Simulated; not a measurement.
An input:

```yaml
crystal:
  lattice:
    - [6.2706255792, 0.0, 0.0]
    - [-3.1353127896, 5.4305210492, 0.0]
    - [0.0, 0.0, 3.8438934801]
  atoms:
    - { symbol: Ca, position: [0.0, 0.0, 0.0] }
    - { symbol: Ca, position: [0.3333333333, 0.6666666667, 0.5] }
    - { symbol: Ca, position: [0.6666666667, 0.3333333333, 0.5] }
hamiltonian:
  xc: lda
  pseudopotentials:
    kind: paw
    paw:
      Ca: "pseudopotentials/Ca.paw"
basis:
  ecutwfc: 420
  fft_grid_basis: typed
kpoints:
  mp_grid: { grid: [6, 6, 8], shift: [0, 0, 0] }
magnetization:
  spin_polarized: false
scf:
  occupations: { method: fermi_dirac, width: 0.1 }
relax:
  max_steps: 60
  f_tol: 0.01
  cell: {}
```

Terminal output

```
Warning: the record states the generating functional pbe (its physics header spells it `PBE`), which answers neither for hamiltonian.xc's functional nor for the lda family's — results may be inconsistent (PPs are generated against a specific XC)
Engine: dft, x86_64-unknown-linux-gnu
Pseudopotentials: kind: paw
Pseudopotential: Ca, paw, valence charge 10, recommended cutoff 420 eV (normal) 
Functional definition: SPW92
  exchange = slater_x
  correlation = pw_c
Crystal: 3 atoms, lattice volume = 130.895 Å³
Basis set: ecut = 420 eV, 2593 PW (Γ)
Bands: 19, of which v1, the nominal top of the filled ones, is band 15 counted from 1 (14 counted from 0)
Symmetry: 24 space group operations
Space group: P6/mmm (ITA 191), of the structure as read, at distance tolerance 5.1e-5 Å
k-points: 35 of 288
Non-local potential: Ca, projectors of the file, l = 0: 3, l = 1: 2, l = 2: 2
PAW form: soft (Blöchl's): semilocal exchange-correlation on the pseudo side does not see the compensation charge
PAW frozen core: Ca, regenerated for the run's functional, and the local potential with it (the file was generated under x = pbe(κ = 0.804, μ = 0.2195149727645171), c = pbe(β = 0.06672455060314922))
PAW one-centre angular grid: Ca, 110 points (default); XC on 64 Gauss nodes
Initial density: superposition of atomic densities (neutral atoms: chi_scale 0, normalization atom), corrected by the library's trained network
Initial wavefunctions: pseudopotential atomic-orbital guess
Functional: x = slater, c = lda
SCF iter   1: F=—  HF=-5317.614606 eV  |F-HF|=—  |Δ(HF+E_count)|=         —  Δρ=3.57e-3  dr2=8.49e-3  ethr=1.77e-3  ⟨swp⟩=8.6  Hψ=8275  notcnv=0
automatic band count: the SCF goes on with 23 bands, as 19 were too few: the levels above may hold too much charge
SCF iter   2: F=—  HF=-5317.615071 eV  |F-HF|=—  |Δ(HF+E_count)|=   4.65e-4  Δρ=1.97e-3  dr2=2.50e-3  ethr=2.83e-5  ⟨swp⟩=2.4  Hψ=1488  notcnv=0
SCF iter   3: F=—  HF=-5317.615357 eV  |F-HF|=—  |Δ(HF+E_count)|=   2.86e-4  Δρ=3.29e-4  dr2=1.52e-4  ethr=8.34e-6  ⟨swp⟩=2.4  Hψ=1086  notcnv=0
SCF iter   4: F=—  HF=-5317.615400 eV  |F-HF|=—  |Δ(HF+E_count)|=   4.34e-5  Δρ=7.92e-5  dr2=1.51e-5  ethr=5.07e-7  ⟨swp⟩=1.0  Hψ=805  notcnv=0
SCF iter   5: F=—  HF=-5317.615399 eV  |F-HF|=—  |Δ(HF+E_count)|=   1.02e-6  Δρ=1.45e-5  dr2=3.62e-7  ethr=5.03e-8  ⟨swp⟩=2.0  Hψ=912  notcnv=0
SCF iter   6: F=-5317.615399 eV  HF=-5317.615399 eV  |F-HF|=2.59e-8  |Δ(HF+E_count)|=   7.58e-8  Δρ=4.65e-6  dr2=4.99e-8  ethr=3.33e-10  ⟨swp⟩=4.3  Hψ=2434  notcnv=0
SCF 1 converged in 6 iterations: F = -5317.615399 eV  dr2 = 4.99e-8
relax step   1: F+E_penalty+E_count = -5317.61539877 eV  Δ(F+E_penalty+E_count) = +0.000e0 eV  max|allowed force component| = 1.311e-17 eV/Å  Δτ_max = 0.0000 Å  P = -1.900 GPa  Ω = 130.895 Å³  (6 SCF iters, dr2 threshold 1.00e-7 eV, accepted)
...
Initial wavefunctions: pseudopotential atomic-orbital guess (no wavefunctions were taken with the density)
iter 1 solved again at ethr=6.58e-8 eV; its pass at ethr=3.10e-3 eV (dr2=1.97e-5 eV) is discarded
SCF iter   1: F=—  HF=-5317.720797 eV  |F-HF|=—  |Δ(HF+E_count)|=         —  Δρ=3.86e-5  dr2=2.48e-7  ethr=6.58e-8  ⟨swp⟩=4.0  Hψ=6943  notcnv=0
SCF iter   2: F=—  HF=-5317.720798 eV  |F-HF|=—  |Δ(HF+E_count)|=   1.57e-6  Δρ=1.94e-5  dr2=6.36e-8  ethr=8.28e-10  ⟨swp⟩=1.0  Hψ=805  notcnv=0
SCF iter   3: F=—  HF=-5317.720798 eV  |F-HF|=—  |Δ(HF+E_count)|=   4.75e-9  Δρ=9.04e-7  dr2=1.40e-9  ethr=2.12e-10  ⟨swp⟩=2.0  Hψ=910  notcnv=0
SCF iter   4: F=—  HF=-5317.720798 eV  |F-HF|=—  |Δ(HF+E_count)|=  1.18e-10  Δρ=3.76e-7  dr2=2.49e-10  ethr=4.68e-12  ⟨swp⟩=1.4  Hψ=898  notcnv=0
SCF iter   5: F=-5317.720798 eV  HF=-5317.720798 eV  |F-HF|=0.00e0  |Δ(HF+E_count)|=  3.27e-11  Δρ=4.38e-8  dr2=2.40e-12  ethr=1.00e-12  ⟨swp⟩=4.8  Hψ=3461  notcnv=0
SCF 5 converged in 5 iterations: F = -5317.720798 eV  dr2 = 2.40e-12
relax step   5: F+E_penalty+E_count = -5317.72079812 eV  Δ(F+E_penalty+E_count) = +9.217e-5 eV  max|allowed force component| = 3.855e-17 eV/Å  Δτ_max = 0.0000 Å  P = -0.014 GPa  Ω = 115.364 Å³  stress off target by 2.54e-2 GPa  SCF on the basis re-selected at this cell (its energy is not comparable with the rows above)  (5 SCF iters)
basis re-selected at this cell: Δ(F+E_penalty+E_count) = +9.217e-5 eV, ΔP = -0.001 GPa vs the last step (what re-selecting the basis moved, of the pressure what is left beyond the Pulay correction that the steps carried, after the strain that the cell walked since its last selection, with what the two solves' SCF thresholds leave and, on support functions, any second-order correction that the steps lacked; it is no measure of the basis error at this ecutwfc). The dense FFT grid was sized anew with the basis: this SCF ran on 45×45×25 points, the steps before it on 45×45×27, so part of this shift can come from that change (see relax.cell in the input reference). This SCF's stress stands 2.54e-2 GPa from its target on what of the cell is left free (relax.cell.stress_tol is 5.00e-2 GPa) and its largest allowed force component is 3.85e-17 eV/Å (relax.f_tol is 1.00e-2 eV/Å): within both
SCF converged after 5 iterations
Free energy (F): -5317.720798 eV
Harris-Foulkes:  -5317.720798 eV  (|F-HF|=0.00e0)
Internal energy: -5317.561408 eV  (E = F + TS)
E sigma→0 (E₀):  -5317.641103 eV
Entropy (-TS):   -0.159390 eV (-53.130 meV/atom)
Fermi energy:    5.421864 eV
--- Per-component energies (eV) ---
  E_band       = -502.553140
  E_kinetic    = 827.998349
  E_local      = -2475.003928  (includes V_loc(G=0)·N_el)
  E_nonlocal   = 201.829079
  E_hartree    = 822.860804
  E_xc         = -402.018030
  E_vxc        = -505.240793  (∫ρ·V_xc dr)
  E_paw        = -2448.631959  (= ΣΔE_a)
  E_vpaw       = -197.857480  (= ΣTr[D̂ρ^β])
  E_aug_tail   = -0.000015  (compensation charges beyond the density's cutoff)
  E_ewald      = -1845.445206
  E_core_change = 0.849497  (= ΣΔE_core)
  E_smearing   = -0.159390  (= −TS)
  E_closure    = 0.000000  (closes the sum)
  Σ components = -5317.720798   (vs F -5317.720798, Δ=0.00e0)
--- Forces (eV/Å), atoms counted from 1 ---
  atom   1  Ca     0.00000000     0.00000000     0.00000000
  atom   2  Ca     0.00000000     0.00000000     0.00000000
  atom   3  Ca     0.00000000    -0.00000000     0.00000000
  max |Σ_I F_I| component: 2.31e-18 eV/Å
--- Stress (GPa, compression-positive) ---
       -0.008270       0.000000       0.000000
        0.000000      -0.008270       0.000000
        0.000000       0.000000      -0.025403
  P = ⅓ Tr σ = -0.0140 GPa (-0.140 kbar)
--- Relaxed structure (4 steps of the walk, 4 accepted, 1 SCFs on fresh bases) ---
  F+E_penalty+E_count = -5317.72079812 eV   max|allowed force component| = 3.855e-17 eV/Å   (the final SCF, on the basis selected at the relaxed cell)
  cell:  # Å, volume = 115.3641 Å³
    - [6.067271991494313, 1.9028304994888882e-33, -3.964230207268517e-35]
    - [-3.0336359957471566, 5.254411676303877, 4.826194843358204e-33]
    - [-8.991270533229996e-34, 3.402102363924864e-33, 3.618705836682866]
  atoms:
    - { symbol: Ca, position: [2.1599737942233746e-35, -6.600415662224856e-35, 3.027093962821476e-35] }
    - { symbol: Ca, position: [0.3333333333333333, 0.6666666666666666, 0.49999999999999994] }
    - { symbol: Ca, position: [0.6666666666666666, 0.3333333333333333, 0.49999999999999994] }
```

The run behind this (3 atoms in its input) took 7.6 s of wall time on 2 threads of Intel Xeon 6975P-C (Granite Rapids). The host was shared, and the program was a development build.
